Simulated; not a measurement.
All numbers below come from an electronic-structure code, DFT PBE, scalar-relativistic, plane waves, PAW. All cells share a 420 eV cutoff and Γ-centred k meshes spaced at most about 0.3 Å⁻¹ (about 0.25 or finer for metals, 2π included). No spin polarisation in the final relaxations.

These are static total energies at zero pressure.

Two relaxed structures of HfMgO:

A.

```
CELL_PARAMETERS angstrom
2.64174 1.52521 2.37149
-2.64174 1.52521 2.37149
0.00000 -3.05042 2.37149
ATOMIC_POSITIONS crystal
Mg 0.34296 0.34296 0.34296
Hf 0.88430 0.88430 0.88430
O 0.62174 0.62174 0.62174
```

B.

```
CELL_PARAMETERS angstrom
3.22313 0.00000 0.00000
-1.61156 2.79131 0.00000
0.00000 0.00000 6.18902
ATOMIC_POSITIONS crystal
Mg 0.66667 0.33333 0.50000
Hf 0.00000 0.00000 0.00000
O 0.33333 0.66667 0.50000
```

Problem. Which form is favoured at zero pressure, and by what margin per atom?

Solution. B is lower, by 50 meV/atom. A has space group R3m (No. 160), 19.1 Å³/atom and no gap on its mesh; B has space group P-6m2 (No. 187), 18.6 Å³/atom and no gap. Counting O atoms around Hf and Mg (those within 1.25 times the shortest such distance or 1.15 times the sum of covalent radii; the shortest distance is added where it is long for a bond), A has Hf 1, Mg 1 and B has Hf 6 from 3.6 Å, Mg 3. In A, Mg has 1 O at 1.98 Å, 3 O at 3.08 Å and 7 Hf at 3.18–3.39 Å; Hf is surrounded by 1 O at 1.87 Å, 3 O at 3.09 Å and 7 Mg at 3.18–3.39 Å; around O lie 1 Hf at 1.87 Å and 1 Mg at 1.98 Å. In B, Mg has 3 O at 1.86 Å, 6 Mg at 3.22 Å and 6 Hf at 3.61 Å; Hf is surrounded by 6 Hf at 3.22 Å, 6 Mg at 3.61 Å and 6 O at 3.61 Å; around O lie 3 Mg at 1.86 Å, 6 O at 3.22 Å and 6 Hf at 3.61 Å. Both come from invented guesses. A third cell relaxed alike, in P4/nmm, lies 0.69 eV/atom below the lower of the two.

Spin–orbit coupling, which can matter for Hf, is left out. Cells relaxed within their symmetry can be saddle points.

Time and hardware: 3 of the runs behind this (PBE cell relaxation; inputs of 3 to 6 atoms) took 1.7 to 4.8 min of wall time each, on one thread of Intel Xeon Platinum 8259CL (Skylake/Cascade Lake). Launch command: `dft run input.yaml --threads 1 --pin off --max-ram 2560MiB --backend cpu --events-out ev --progress --plain --runs-dir out`. The hosts were shared, and the program was a development build.
